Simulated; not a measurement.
Theory: DFT PBE, scalar-relativistic, plane waves, PAW. Settings: cutoff 420 eV, Γ-centred meshes spaced at most about 0.3 Å⁻¹ (2π included), Gaussian smearing. No spin polarisation in the final relaxations.

All energies are static (0 K, no zero-point motion).

Two forms of Zr₃SiO₈ were relaxed alike.

A.

```cif
data_structure
_symmetry_space_group_name_H-M 'Amm2'
_symmetry_Int_Tables_number 38
_cell_length_a 6.2903
_cell_length_b 6.6812
_cell_length_c 6.6784
_cell_angle_alpha 90.000
_cell_angle_beta 90.000
_cell_angle_gamma 90.000
_cell_volume 280.67
loop_
_atom_site_label
_atom_site_type_symbol
_atom_site_symmetry_multiplicity
_atom_site_Wyckoff_symbol
_atom_site_fract_x
_atom_site_fract_y
_atom_site_fract_z
_atom_site_occupancy
Zr1 Zr 4 c 0.26073 0.00000 0.99450 1
Zr2 Zr 2 a 0.00000 0.00000 0.48266 1
Si1 Si 2 b 0.50000 0.00000 0.50268 1
O1 O 4 d 0.00000 0.30694 0.51012 1
O2 O 4 c 0.71835 0.00000 0.68341 1
O3 O 4 e 0.50000 0.71903 0.50134 1
O4 O 4 c 0.28301 0.00000 0.31796 1
```

B.

```cif
data_structure
_symmetry_space_group_name_H-M 'P-4m2'
_symmetry_Int_Tables_number 115
_cell_length_a 6.1127
_cell_length_b 6.1127
_cell_length_c 8.7322
_cell_angle_alpha 90.000
_cell_angle_beta 90.000
_cell_angle_gamma 90.000
_cell_volume 326.28
loop_
_atom_site_label
_atom_site_type_symbol
_atom_site_symmetry_multiplicity
_atom_site_Wyckoff_symbol
_atom_site_fract_x
_atom_site_fract_y
_atom_site_fract_z
_atom_site_occupancy
Zr1 Zr 2 g 0.50000 0.00000 0.27790 1
Zr2 Zr 1 b 0.50000 0.50000 0.00000 1
Si1 Si 1 d 0.00000 0.00000 0.50000 1
O1 O 4 j 0.00000 0.77664 0.60465 1
O2 O 4 k 0.50000 0.24788 0.13817 1
```

**Question.** Which would you expect to be lower, and how large is the difference?

**Answer.** B is lower, by 11 meV/atom. A has Zr and Si ordered on rutile sites, space group Amm2 (No. 38), 11.7 Å³/atom and a gap of 2.54 eV on its mesh; B has space group P-4m2 (No. 115), 27.2 Å³/atom and a gap of 4.53 eV. Counting O atoms around Si and Zr (those within 1.25 times the shortest such distance or 1.15 times the sum of covalent radii), A has Zr 6, Si 6 and B has Zr 4, Si 4. The lower one is the more open, so pressure narrows the difference. In A, Zr on a site of symmetry m has 6 O at 2.08–2.16 Å and 1 Zr at 3.01 Å; Si has 6 O at 1.83–1.88 Å; O on its first site has 3 Zr at 2.06–2.09 Å; 4 more sites not described. In B, Zr on a site of symmetry 2mm is surrounded by 4 O at 1.95–1.98 Å; Si is surrounded by 4 O at 1.64 Å; O on its first site has 1 Si at 1.64 Å and 1 Zr at 1.98 Å; 2 more sites not described. Both come from invented guesses.

Kohn–Sham gaps at this level usually fall short of measured ones. Cells relaxed within their symmetry can be saddle points.

The small energy difference probably reflects two opposing penalties. A forces silicon into six-fold coordination, as in stishovite, which is normally a high-pressure arrangement. B restores the strong, short Si–O bonds of a tetrahedron, at 1.64 Å, but leaves zirconium with only four oxygen neighbours, unusually few for so large a cation. Zircon avoids both costs by combining tetrahedral silicon with eight-coordinate zirconium, so B's lower energy says little about its stability against zircon plus zirconia.

Because B takes up more than twice the volume per atom, even modest compression should reverse the order, not merely narrow the difference.

Both gaps should separate mainly O 2p states from empty Zr 4d states. The smaller gap of A is consistent with broader d bands in a dense, connected Zr–O network, whereas the open framework of B and its shorter Zr–O bonds would narrow those bands and push the antibonding d levels up. This remains an inference without projected densities of states.

Of two of the runs behind this (PBE cell relaxation; inputs of 12 atoms), the shorter took 36 s of wall time and the longer 55 s, on one thread of AMD EPYC 9R45 (Zen 5). Launch command: `dft run input.yaml --threads 1 --pin off --max-ram 2560MiB --backend cpu --events-out ev --progress --plain --runs-dir out`. The hosts were shared with other jobs. The program was a development build.
